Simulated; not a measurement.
A crystal relaxed with r2SCAN in a PAW code has space group Pmc2_1 (No. 26) and a = 4.057 Å, b = 7.187 Å, c = 5.347 Å.

```json
{"atom": "Y", "site": "2a", "x": "0.0000", "y": "0.3418", "z": "0.0344"}
{"atom": "Xx", "site": "2b", "x": "0.5000", "y": "0.8297", "z": "0.0419"}
{"atom": "N", "site": "2a", "x": "0.0000", "y": "0.3456", "z": "0.6000"}
{"atom": "N", "site": "2b", "x": "0.5000", "y": "0.8171", "z": "0.5736"}
```

The r2SCAN gap is indirect, 1.92 eV (S to Γ), below the direct gap of 1.97 eV at Γ. HSE06 gives an indirect gap of 2.59 eV, from S to Γ–X (0.50 of the way from Γ); the least direct gap is 2.69 eV at Γ. A second conduction valley, at Γ, lies only 7 meV higher, so their order isn't settled. Meshes: r2SCAN 6×4×6, HSE06 4×2×4. r2SCAN's ε∞ is 6.4, 6.2 and 6.3 along x, y and z.

Question: Which element is Xx?
A. Lu
B. La
C. Sc

Answer: B. Xx is La: an ordered 8-atom cell of LaYN2 on the wurtzite lattice (Pmc2_1). Around Y lie 4 N at 2.27–2.34 Å; around La lie 5 N at 2.41–2.84 Å; around N lie 2 Y at 2.27–2.32 Å and 2 La at 2.41 Å; around N lie 2 Y at 2.34 Å and 3 La at 2.51–2.84 Å.

No spin polarisation. The prototype was imposed, so other structures may be more stable.

Spin-orbit coupling is left out.

The meshes of the hybrids are coarse, so their gaps aren't converged to the digits shown.

Cost: 7 timed runs behind this (inputs of 8 atoms) took 21 s to 3.5 min of wall time each (median 2 min), on 4 threads of Arm Neoverse V1. For example: r2SCAN single point, 23 s; r2SCAN relaxation, 2 min; HSE06 single point, 2.4 min. The times give a sense of scale, and aren't a controlled comparison. The hosts were shared with other jobs. The program was a development build.
